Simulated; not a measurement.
An input:

```yaml
crystal:
  lattice:
    - [2.0966321581, 1.2104911409, 3.6828446597]
    - [-2.0966321581, 1.2104911409, 3.6828446597]
    - [0.0, -2.4209822817, 3.6828446597]
  atoms:
    - { symbol: Sb, position: [0.232679776, 0.232679776, 0.232679776] }
    - { symbol: Sb, position: [0.767320224, 0.767320224, 0.767320224] }
hamiltonian:
  xc: pbe
  pseudopotentials:
    kind: paw
    paw:
      Sb: "pseudopotentials/Sb.paw"
basis:
  ecutwfc: 420
  fft_grid_basis: typed
kpoints:
  mp_grid: { grid: [14, 14, 14], shift: [0, 0, 0] }
magnetization:
  spin_polarized: false
scf:
  occupations: { method: fermi_dirac, width: 0.1 }
output:
  stress: true
```

Terminal output

```
Engine: dft, x86_64-unknown-linux-gnu
Pseudopotentials: kind: paw
Pseudopotential: Sb, paw, valence charge 15, recommended cutoff 420 eV (normal) 
Functional definition: PBE
  parameter kappa = 0.804
  parameter beta = 0.06672455060314922
  exchange = pbe_x(kappa = kappa, mu = beta*pi^2/3)
  correlation = pbe_c(beta = beta)
Crystal: 2 atoms, lattice volume = 56.081 Å³
Basis set: ecut = 420 eV, 1087 PW (Γ)
Bands: 19, of which v1, the nominal top of the filled ones, is band 15 counted from 1 (14 counted from 0)
Symmetry: 12 space group operations
Space group: R-3m (ITA 166), of the structure as read, at distance tolerance 3.8e-5 Å
k-points: 288 of 2744
Non-local potential: Sb, projectors of the file, l = 0: 2, l = 1: 2, l = 2: 2, l = 3: 2
PAW form: soft (Blöchl's): semilocal exchange-correlation on the pseudo side does not see the compensation charge
PAW one-centre angular grid: Sb, 590 points (default); XC on 64 Gauss nodes
Initial density: superposition of atomic densities (neutral atoms: chi_scale 0, normalization atom), corrected by the library's trained network
Initial wavefunctions: pseudopotential atomic-orbital guess
Functional: x = pbe(κ = 0.804, μ = 0.2195149727645171), c = pbe(β = 0.06672455060314922)
SCF iter   1: F=—  HF=-12968.800481 eV  |F-HF|=—  |Δ(HF+E_count)|=         —  Δρ=1.94e-3  dr2=2.94e-3  ethr=1.77e-3  ⟨swp⟩=6.0  Hψ=27736  notcnv=0
SCF iter   2: F=—  HF=-12968.798930 eV  |F-HF|=—  |Δ(HF+E_count)|=   1.55e-3  Δρ=1.15e-3  dr2=8.72e-4  ethr=9.79e-6  ⟨swp⟩=2.0  Hψ=11472  notcnv=0
SCF iter   3: F=—  HF=-12968.798838 eV  |F-HF|=—  |Δ(HF+E_count)|=   9.15e-5  Δρ=4.16e-4  dr2=1.25e-4  ethr=2.91e-6  ⟨swp⟩=3.0  Hψ=9846  notcnv=0
SCF iter   4: F=—  HF=-12968.798819 eV  |F-HF|=—  |Δ(HF+E_count)|=   1.95e-5  Δρ=1.90e-4  dr2=2.09e-5  ethr=4.18e-7  ⟨swp⟩=2.0  Hψ=6567  notcnv=0
SCF iter   5: F=—  HF=-12968.798814 eV  |F-HF|=—  |Δ(HF+E_count)|=   4.60e-6  Δρ=4.64e-5  dr2=1.63e-6  ethr=6.97e-8  ⟨swp⟩=2.0  Hψ=9793  notcnv=0
SCF iter   6: F=—  HF=-12968.798815 eV  |F-HF|=—  |Δ(HF+E_count)|=   9.45e-7  Δρ=2.43e-5  dr2=2.01e-7  ethr=5.45e-9  ⟨swp⟩=2.7  Hψ=10063  notcnv=0
SCF iter   7: F=-12968.798815 eV  HF=-12968.798815 eV  |F-HF|=2.95e-9  |Δ(HF+E_count)|=   3.71e-8  Δρ=3.78e-6  dr2=1.47e-8  ethr=3.33e-10  ⟨swp⟩=4.5  Hψ=18258  notcnv=0
SCF 1 converged in 7 iterations: F = -12968.798815 eV  dr2 = 1.47e-8
SCF converged after 7 iterations
Free energy (F): -12968.798815 eV
Harris-Foulkes:  -12968.798815 eV  (|F-HF|=2.95e-9)
Internal energy: -12968.788546 eV  (E = F + TS)
E sigma→0 (E₀):  -12968.793681 eV
Entropy (-TS):   -0.010269 eV (-5.134 meV/atom)
Fermi energy:    11.292525 eV
--- Per-component energies (eV) ---
  E_band       = -307.817540
  E_kinetic    = 416.828055
  E_local      = -3083.923583  (includes V_loc(G=0)·N_el)
  E_nonlocal   = 725.143980
  E_hartree    = 1408.987850
  E_xc         = -278.220864
  E_vxc        = -194.311419  (∫ρ·V_xc dr)
  E_paw        = -9151.146603  (= ΣΔE_a)
  E_vpaw       = -989.531245  (= ΣTr[D̂ρ^β])
  E_aug_tail   = -0.000003  (compensation charges beyond the density's cutoff)
  E_ewald      = -3006.457378
  E_smearing   = -0.010269  (= −TS)
  E_closure    = 0.000000  (closes the sum)
  Σ components = -12968.798815   (vs F -12968.798815, Δ=0.00e0)
--- Stress (GPa, compression-positive) ---
        9.080656      -0.000000       0.000000
       -0.000000       9.080656      -0.000000
        0.000000      -0.000000       7.433745
  P = ⅓ Tr σ = 8.5317 GPa (85.317 kbar)
```

Timing: the PBE equation of state behind this (2 atoms in its input) needed 19 s of wall time on one thread (processor not recorded). The program was a development build.
